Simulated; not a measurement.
# Trial structures of In₂Se₃: starts and ends

The calculation used an electronic-structure code, DFT PBE, scalar-relativistic, plane waves, PAW. Settings: cutoff 420 eV, Γ-centred meshes spaced at most about 0.3 Å⁻¹, and about 0.25 Å⁻¹ or finer for metals (2π included), Gaussian smearing. No spin polarisation in the final relaxations.

Each guess was relaxed in cell and atoms at zero pressure, within the symmetry of its start. These are static total energies at zero pressure. Coordination counts Se atoms around In (those within 1.25 times the shortest such distance or 1.15 times the sum of covalent radii; a plus sign parts nearer from farther groups; the shortest distance is added where it exceeds 1.18 times the sum of covalent radii; a slash parts the counts of unlike sites).

```tsv
guess	made from	start group	V start (Å³/atom)	end group	V end (Å³/atom)	coordination at the end	gap on mesh (eV)	E over the lowest end (meV/atom)
1	random cell	Pmmm	27.6	Pmmm	28.1	In 2/6+12 from 4.0 Å	0	201
2	random cell	Pm-3m	28.9	?	?	?	?	?
3	random cell	Cmmm	27.2	Cmmm	36.7	In 4/8+8 from 4.1 Å	0	0
4	random cell	P6mm	29.3	P6/mmm	27.6	In 5	0	0
```

Guess 2 as it starts:

```
In Se
1.0
     5.24751    0.00000    0.00000
     0.00000    5.24751    0.00000
     0.00000    0.00000    5.24751
In Se
2 3
Direct
  0.50000 0.50000 0.50000
  0.00000 0.00000 0.00000
  0.00000 0.50000 0.50000
  0.50000 0.00000 0.50000
  0.50000 0.50000 0.00000
```

Question: Fill in the missing row: what does this guess relax into, and where does it rank?

Answer: It ends in space group Pm-3m (No. 221), with a = 5.357 Å, 30.8 Å³/atom and no gap. It lies 27 meV/atom over the lowest end, above guess 3 and below guess 1. Counting Se atoms around In, this end has In 6/12 from 3.8 Å and the lowest (guess 4) has In 5.

```xyz
5
Lattice="5.3573 0.0000 0.0000 0.0000 5.3573 0.0000 0.0000 0.0000 5.3573" Properties=species:S:1:pos:R:3 pbc="T T T"
In    2.6787    2.6787    2.6787
In    0.0000    0.0000    0.0000
Se    0.0000    2.6787    2.6787
Se    2.6787    0.0000    2.6787
Se    2.6787    2.6787    0.0000
```

Energies over the elements count from the elements' standard structures at the same level, with no fitted energy shifts.

Question: Is the lowest end bound against the elements?

Answer: No: its formation energy is +0.08 eV/atom. It can't be a ground state, since the elements alone are lower.

The k mesh leaves some 4 meV/atom of noise in the energy of each metallic cell. A magnetic state wasn't ruled out in cells without spin, among them P6/mmm, Cmmm, Pm-3m, Pmmm. The reference form of Se is held partly by dispersion forces, which this level lacks. Cells relaxed within their symmetry can be saddle points. The part of the Crystallography Open Database at hand lists In2Se3 in space groups No. 160, 166, 169; no cell shown has one of them. Some candidate types were left out of the draw beforehand, so a known form may be missing.

The four ends are metallic, and even the lowest is unbound against the elements, whereas In₂Se₃ is a known layered semiconductor. The likely cause is the small set of highly symmetric starts, whose symmetry the relaxation retains, rather than the functional. In the real compound, In(III) gives up its valence electrons to fill the Se 4p shell, and tetrahedral or octahedral In–Se bonding opens a gap. Here, three of the four ends leave one kind of In with its nearest Se at 3.8 Å or more, too far for a normal bond. Such In probably keeps part of its valence charge, which would favour metallic states.

Poor In–Se contact alone doesn't set the order, however: Cmmm has such a site yet ties with P6/mmm, which has none. Density doesn't either, as these two degenerate ends have the largest and smallest volumes. The ranking therefore compares unfavourable bonding compromises and says little about the relative stability of real In₂Se₃ polymorphs.

Cost: 4 of the runs behind this (PBE cell relaxation; inputs of 5 atoms) took 19 s to 3.7 min of wall time each, on one thread of AMD EPYC 7R13 (Zen 3). Launch command: `dft run input.yaml --threads 1 --pin off --max-ram 2560MiB --backend cpu --events-out ev --progress --plain --runs-dir out`. The hosts were shared, so the times are rough. The program was a development build.
